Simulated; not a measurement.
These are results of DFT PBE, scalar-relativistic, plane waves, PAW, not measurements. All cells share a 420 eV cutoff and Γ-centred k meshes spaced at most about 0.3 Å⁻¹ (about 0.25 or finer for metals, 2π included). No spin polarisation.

These are static total energies at zero pressure.

Two forms of Mo₃W were relaxed alike.

A.

```
Mo W
1.0
     0.00000    3.16599    3.16599
     3.16599    0.00000    3.16599
     3.16599    3.16599    0.00000
Mo W
3 1
Direct
  0.75000 0.75000 0.75000
  0.25000 0.25000 0.25000
  0.00000 0.00000 0.00000
  0.50000 0.50000 0.50000
```

B.

```
Mo W
1.0
     5.05359    0.00000    0.00000
     0.00000    5.05359    0.00000
     0.00000    0.00000    5.05359
Mo W
6 2
Direct
  0.00000 0.50000 0.25000
  0.00000 0.50000 0.75000
  0.25000 0.00000 0.50000
  0.75000 0.00000 0.50000
  0.50000 0.75000 0.00000
  0.50000 0.25000 0.00000
  0.00000 0.00000 0.00000
  0.50000 0.50000 0.50000
```

Problem. Which would you expect to be lower, and how large is the difference?

Solution. A is lower, by 89 meV/atom. A has the BiF3 (D0_3) type, space group Fm-3m (No. 225), 15.9 Å³/atom and no gap on its mesh; B has the A15 type, space group Pm-3n (No. 223), 16.1 Å³/atom and no gap. Counting all near atoms (those within 1.25 times the shortest distance at each site; a plus sign parts nearer from farther groups), A has Mo 8+6, W 8+6 and B has Mo 2+12, W 12. In A, Mo on a site of symmetry -43m is surrounded by 4 Mo at 2.74 Å, 4 W at 2.74 Å and 6 Mo at 3.17 Å; Mo on a site of symmetry m-3m has 8 Mo at 2.74 Å and 6 W at 3.17 Å; W is surrounded by 8 Mo at 2.74 Å and 6 Mo at 3.17 Å. In B, around Mo lie 2 Mo at 2.53 Å, 4 W at 2.83 Å and 8 Mo at 3.09 Å; around W lie 12 Mo at 2.83 Å. Both come from invented guesses. Shaken at random and relaxed again, A came back. Checks on A: no imaginary mode on a 2×2×2 q mesh.

These runs have no spin–orbit coupling, which can matter for W. Cells without such a test can be saddle points.
